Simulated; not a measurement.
All numbers below come from DFT PBE, scalar-relativistic, plane waves, PAW, and for the lanthanide a 4f-in-core norm-conserving potential. All cells share a 690 eV cutoff and Γ-centred k meshes spaced at most about 0.3 Å⁻¹ (about 0.25 or finer for metals, 2π included). No spin polarisation in the final relaxations.

These are static total energies at zero pressure.

Compare these two cells of Tb3Pd, each relaxed at this level.

A.

Space group Fm-3m (No. 225). a = 7.454 Å, b = 7.454 Å, c = 7.454 Å, α = 90.00°, β = 90.00°, γ = 90.00°
```tsv
atom	site	symmetry	x	y	z
Tb	8c	-43m	0.2500	0.7500	0.7500
Tb	4b	m-3m	0.5000	0.0000	0.0000
Pd	4a	m-3m	0.0000	0.0000	0.0000
```

B.

Space group P-6m2 (No. 187). a = 3.732 Å, b = 3.732 Å, c = 9.576 Å, α = 90.00°, β = 90.00°, γ = 120.00°
```tsv
atom	site	symmetry	x	y	z
Tb	1b	-6m2	0.0000	0.0000	0.5000
Tb	2i	3m.	0.6667	0.3333	0.1991
Pd	1a	-6m2	0.0000	0.0000	0.0000
```

**Question.** Which form is favoured at zero pressure, and by what margin per atom?

**Answer.** B is lower, by 208 meV/atom. A has the BiF3 (D0_3) type, space group Fm-3m (No. 225), 25.9 Å³/atom and no gap on its mesh; B has space group P-6m2 (No. 187), 28.9 Å³/atom and no gap. Counting all near atoms (those within 1.25 times the shortest distance at each site; a plus sign parts nearer from farther groups; a slash parts the counts of unlike sites), A has Tb 8+6, Pd 8+6 and B has Tb 3/12, Pd 6. The lower one is the more open, so pressure narrows the difference. In A, Tb on a site of symmetry -43m has 4 Pd at 3.23 Å, 4 Tb at 3.23 Å and 6 Tb at 3.73 Å; Tb on a site of symmetry m-3m has 8 Tb at 3.23 Å and 6 Pd at 3.73 Å; Pd has 8 Tb at 3.23 Å and 6 Tb at 3.73 Å. In B, Tb on a site of symmetry -6m2 has 12 Tb at 3.60–3.73 Å; Tb on a site of symmetry 3m has 3 Pd at 2.88 Å and 10 Tb at 3.60–3.81 Å; around Pd lie 6 Tb at 2.88 Å. Both come from invented guesses.

Cells relaxed within their symmetry can be saddle points.

The lanthanide is trivalent by construction, without f bands, f moments or other valences.

Run times: of two of the runs behind this (PBE cell relaxation; inputs of 4 atoms), the shorter needed 5.1 min of wall time and the longer 11 min, on one thread of Intel Xeon at 2.5 GHz (Skylake/Cascade Lake). Launch command: `dft run input.yaml --threads 1 --pin off --max-ram 2560MiB --backend cpu --events-out ev --progress --plain --runs-dir out`. The hosts were shared, and the program was a development build.
